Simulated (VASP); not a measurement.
The system is AlCl.

```
Al Cl
1.0
     0.00000    2.84863    2.84863
     2.84863    0.00000    2.84863
     2.84863    2.84863    0.00000
Al Cl
1 1
Direct
  0.50000 0.50000 0.50000
  0.00000 0.00000 0.00000
```

The cell was built by a generator and needn't be a form met in nature.

```yaml
Program: VASP 6.6.1
Task: relaxation of cell and atoms
Functional: PBEsol
Potentials_or_basis: VASP PAW PBE potentials, release 64 (Al, Cl)
Cutoff: 600 eV
k_mesh: 8 × 8 × 8
Occupations: fermi-dirac, width 0.05 eV
Spin: no spin polarisation
```

At the start: pressure 3.5 GPa; volume 23.12 Å³/atom.

Q: Where does the relaxation end?

A: Over 7 steps the energy falls by 27.9 meV/atom and the volume is 26.00 Å³/atom (+12.5 %); space group Fm-3m (No. 225, to 0.05 Å).

Step by step:
```csv
step,energy change (eV),largest force (eV/Å),pressure (GPa),volume (Å³)
1,0.0000,0.0000,3.46,46.23
2,-0.0477,0.0000,1.11,49.65
3,-0.0558,0.0000,0.05,51.86
4,-0.0558,0.0000,0.03,51.98
5,-0.0558,0.0000,-0.07,52.22
6,-0.0558,0.0000,-0.04,52.13
7,-0.0558,0.0000,0.01,52.01
```

Final structure:
```
Al Cl
1.0
     0.00000    2.96268    2.96268
     2.96268    0.00000    2.96268
     2.96268    2.96268    0.00000
Al Cl
1 1
Direct
  0.50000 0.50000 0.50000
  0.00000 0.00000 0.00000
```

Caveat: the PAW data sets were made with another functional, which shifts forces and pressure a little.

Time and hardware: the PBEsol cell relaxation behind this (2 atoms in its input) needed 16 s of wall time on one MPI rank of Intel Xeon 6975P-C (Granite Rapids). Command: `mpirun -np 1 vasp_std > vasp.out`. The host was shared with other jobs.
